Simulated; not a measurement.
An input:

```yaml
crystal:
  lattice:
    - [14.0, 0.0, 0.0]
    - [0.0, 14.4, 0.0]
    - [0.0, 0.0, 14.8]
  atoms:
    - { symbol: Pt, position: [0.5, 0.5, 0.5], spin: 2.0 }
  symmetry: { detect: false, time_reversal: true }
hamiltonian:
  xc: lda
  pseudopotentials:
    kind: paw
    paw:
      Pt: "pseudopotentials/Pt.paw"
basis:
  ecutwfc: 420
  fft_grid_basis: typed
kpoints:
  mp_grid: { grid: [1, 1, 1], shift: [0, 0, 0] }
magnetization:
  spin_polarized: true
scf:
  occupations: { method: fermi_dirac, width: 0.01 }
```

Output

```
Warning: the record states the generating functional pbe (its physics header spells it `PBE`), which answers neither for hamiltonian.xc's functional nor for the lda family's — results may be inconsistent (PPs are generated against a specific XC)
Engine: dft, aarch64-unknown-linux-gnu
Pseudopotentials: kind: paw
Pseudopotential: Pt, paw, valence charge 18, recommended cutoff 420 eV (normal) 
Functional definition: SPW92
  exchange = slater_x
  correlation = pw_c
Crystal: 1 atoms, lattice volume = 2983.680 Å³
Basis set: ecut = 420 eV, 58327 PW (Γ)
Bands: 14, of which v1, the nominal top of the filled ones, is band 9 counted from 1 (8 counted from 0)
Symmetry: 1 space group operations
k-points: 1
Non-local potential: Pt, projectors of the file, l = 0: 3, l = 1: 2, l = 2: 2, l = 3: 1
PAW form: soft (Blöchl's): semilocal exchange-correlation on the pseudo side does not see the compensation charge
PAW frozen core: Pt, regenerated for the run's functional, and the local potential with it (the file was generated under x = pbe(κ = 0.804, μ = 0.2195149727645171), c = pbe(β = 0.06672455060314922))
PAW one-centre angular grid: Pt, 590 points (default); XC on 64 Gauss nodes
Initial density: superposition of atomic densities (neutral atoms: chi_scale 0, normalization atom)
Starting moments: Σ|m| = 2 μB on 1 of 1 site
Initial wavefunctions: pseudopotential atomic-orbital guess
Functional: x = slater, c = lda
iter 1 solved again at ethr=8.64e-6 eV; its pass at ethr=3.10e-3 eV (dr2=1.55e-3 eV) is discarded
SCF iter   1: F=—  HF=-12237.872530 eV  |F-HF|=—  |Δ(HF+E_count)|=         —  Δρ=2.79e-4 (↑2.76e-4 ↓2.79e-4)  dr2=1.57e-3  dr2_m=9.27e-4  M=2.000 μB ∫|m|=2.001 μB  β_m=0.65  ethr=8.64e-6  ⟨swp⟩=3.0  Hψ=247  notcnv=0
Mixer restart at iter 1: flushing history
spin=Collinear: Resta preconditioning applied to the charge; magnetization (m = ρ↑ − ρ↓) channel mixes plain (no charge-response kernel on spin).
SCF iter   2: F=—  HF=-12237.873314 eV  |F-HF|=—  |Δ(HF+E_count)|=   7.83e-4  Δρ=1.23e-4 (↑1.23e-4 ↓8.75e-5)  dr2=2.08e-4  dr2_m=1.82e-4  M=2.000 μB ∫|m|=2.001 μB  β_m=0.64  ethr=8.64e-6  ⟨swp⟩=3.5  Hψ=49  notcnv=0
SCF iter   3: F=—  HF=-12237.873469 eV  |F-HF|=—  |Δ(HF+E_count)|=   1.55e-4  Δρ=2.87e-5 (↑1.35e-5 ↓2.87e-5)  dr2=6.80e-5  dr2_m=2.63e-6  M=2.000 μB ∫|m|=2.001 μB  β_m=0.55  ethr=1.15e-6  ⟨swp⟩=2.5  Hψ=53  notcnv=0
SCF iter   4: F=—  HF=-12237.873457 eV  |F-HF|=—  |Δ(HF+E_count)|=   1.23e-5  Δρ=7.79e-6 (↑7.79e-6 ↓7.49e-6)  dr2=1.56e-6  dr2_m=4.30e-7  M=2.000 μB ∫|m|=2.001 μB  β_m=0.70  ethr=3.78e-7  ⟨swp⟩=2.5  Hψ=43  notcnv=0
SCF iter   5: F=—  HF=-12237.892316 eV  |F-HF|=—  |Δ(HF+E_count)|=         —  Δρ=4.17e-3 (↑6.66e-7 ↓4.17e-3)  dr2=1.02e-1  dr2_m=1.19e-1  M=2.000 μB ∫|m|=2.002 μB  β_m=1.00  ethr=8.67e-9  ⟨swp⟩=2.0  Hψ=56  notcnv=0  κ⁻¹=1.3e-3(r=3)
SCF iter   6: F=—  HF=-12237.884527 eV  |F-HF|=—  |Δ(HF+E_count)|=   7.79e-3  Δρ=2.13e-4 (↑2.13e-4 ↓1.98e-4)  dr2=9.09e-4  dr2_m=9.93e-4  M=2.000 μB ∫|m|=2.003 μB  β_m=0.70  ethr=2.78e-4  ⟨swp⟩=2.5  Hψ=45  notcnv=0
...
SCF 1 converged in 15 iterations: F = -12237.885892 eV  dr2 = 5.47e-9
iteration 15: the least curvature of the free energy that was read at this close is 0.003 (0.220 in the run's own bands): near zero (its residual is 0.001), and the free energy falls along no way that was tried (none was if the reading's last walks met no value under 0.05)
Following a flipped spin beside the converged state, stage 1: an SCF sets out from the point that it leads to. Its free energy F lies at F - F(close) = +4.241e-4 eV
Initial density: handed on by an earlier stage of this run
Starting moments: Σ|m| = 2 μB on 1 of 1 site; this step starts from the density that it was given
Initial wavefunctions: those handed on with the density
SCF iter   1: F=—  HF=-12237.886237 eV  |F-HF|=—  |Δ(HF+E_count)|=         —  Δρ=1.76e-4 (↑1.76e-4 ↓7.69e-5)  dr2=1.34e-3  dr2_m=1.37e-4  M=-2.000 μB ∫|m|=2.004 μB  ethr=5.56e-6  ⟨swp⟩=4.0  Hψ=283  notcnv=0
SCF iter   2: F=—  HF=-12237.886615 eV  |F-HF|=—  |Δ(HF+E_count)|=   3.78e-4  Δρ=1.79e-4 (↑1.79e-4 ↓1.37e-4)  dr2=2.41e-3  dr2_m=1.50e-4  M=-2.000 μB ∫|m|=2.004 μB  ethr=5.56e-6  ⟨swp⟩=4.5  Hψ=225  notcnv=0
SCF iter   3: F=—  HF=-12237.885956 eV  |F-HF|=—  |Δ(HF+E_count)|=   6.59e-4  Δρ=4.95e-4 (↑4.95e-4 ↓1.14e-5)  dr2=2.72e-3  dr2_m=1.68e-3  M=-2.000 μB ∫|m|=2.004 μB  ethr=5.56e-6  ⟨swp⟩=4.5  Hψ=170  notcnv=0
SCF iter   4: F=—  HF=-12237.885893 eV  |F-HF|=—  |Δ(HF+E_count)|=   6.31e-5  Δρ=4.38e-5 (↑4.38e-5 ↓3.81e-6)  dr2=2.21e-5  dr2_m=1.23e-5  M=-2.000 μB ∫|m|=2.004 μB  ethr=5.56e-6  ⟨swp⟩=3.0  Hψ=139  notcnv=0
SCF iter   5: F=—  HF=-12237.885892 eV  |F-HF|=—  |Δ(HF+E_count)|=   3.29e-7  Δρ=7.28e-6 (↑7.28e-6 ↓9.95e-7)  dr2=6.82e-7  dr2_m=3.90e-7  M=-2.000 μB ∫|m|=2.004 μB  ethr=1.23e-7  ⟨swp⟩=1.0  Hψ=64  notcnv=0
SCF iter   6: F=-12237.885892 eV  HF=-12237.885892 eV  |F-HF|=2.61e-9  |Δ(HF+E_count)|=   4.61e-8  Δρ=5.07e-7 (↑5.07e-7 ↓2.29e-7)  dr2=5.17e-9  dr2_m=1.95e-9  M=-2.000 μB ∫|m|=2.004 μB  ethr=5.56e-10  ⟨swp⟩=1.5  Hψ=65  notcnv=0
SCF iter   7: F=-12237.885892 eV  HF=-12237.885892 eV  |F-HF|=2.60e-9  |Δ(HF+E_count)|=  2.60e-10  Δρ=5.07e-7 (↑5.07e-7 ↓2.44e-7)  dr2=5.22e-9  dr2_m=2.02e-9  M=-2.000 μB ∫|m|=2.004 μB  ethr=2.87e-11  ⟨swp⟩=1.0  Hψ=87  notcnv=0
SCF 2 converged in 7 iterations: F = -12237.885892 eV  dr2 = 5.22e-9
smearing (spin ↓): bands 7 to 8 share 1.001 electrons (they would hold 1.000 with every lower band full and every higher one empty; bands counted from 0; each is filled to between 0.5004 and 0.5005 of a full level; at each k-point the levels lie within 3.7e-6 eV, against a smearing width of 0.0100 eV). The entropy term TS of this state is 0.0139 eV
SCF converged after 15 iterations
an eigenvalue changed by more than its tolerance at an iteration that met the thresholds in force, so the SCF went on 1 time: the last check found none over its tolerance
Magnetization: 2.0000 μB (10.0000 up, 8.0000 down)
Absolute magnetization: 2.0019 μB (∫|ρ↑−ρ↓|, with the PAW one-centre terms)
Spin contamination: 0.0003 ħ² per cell (⟨S²⟩ above its minimum at these occupations)
Per-site moments (μB) at R_I (Å): [(1.999993408678514, 5.775)]
Free energy (F): -12237.885892 eV
Harris-Foulkes:  -12237.885892 eV  (|F-HF|=2.00e-9)
Internal energy: -12237.871951 eV  (E = F + TS)
E sigma→0 (E₀):  -12237.878922 eV
Entropy (-TS):   -0.013941 eV (-13.941 meV/atom)
Fermi energy:    -5.721012 eV
--- Per-component energies (eV) ---
  E_band       = -601.956088
  E_kinetic    = 638.034486
  E_local      = -5531.766253  (includes V_loc(G=0)·N_el)
  E_nonlocal   = 212.772203
  E_hartree    = 2335.357893
  E_xc         = -253.359681
  E_vxc        = -293.604064  (∫ρ·V_xc dr)
  E_paw        = -9179.986128  (= ΣΔE_a)
  E_vpaw       = -298.108446  (= ΣTr[D̂ρ^β])
  E_aug_tail   = 0.000177  (compensation charges beyond the density's cutoff)
  E_ewald      = -459.388518
  E_core_change = 0.463869  (= ΣΔE_core)
  E_smearing   = -0.013941  (= −TS)
  E_closure    = -0.000000  (closes the sum)
  Σ components = -12237.885892   (vs F -12237.885892, Δ=0.00e0)
--- Band table (eV) ---
  k-point 0 ↑: bands = ["-102.0811", "-56.3026", "-56.3026", "-56.3026", "-6.7563", "-6.7562", "-6.4308", "-6.4308", "-6.4308", "-6.1601", "-1.0063", "-1.0056", "-1.0046", "0.0278"]
  k-point 0 ↓: bands = ["-101.6358", "-55.7459", "-55.7459", "-55.7459", "-5.8026", "-5.8026", "-5.8026", "-5.7210", "-5.7210", "-5.3116", "-0.5216", "-0.5196", "-0.5172", "0.0522"]
```

Launched by

```sh
dft run input.yaml --threads 4 --pin off --max-ram 8192MiB --backend cpu --events-out ev --progress --plain --runs-dir out
```

On 4 threads of Arm Neoverse V1 (shared host) this took about 27 s of wall time and 100 s of CPU time, with 1.5 GiB at the peak.
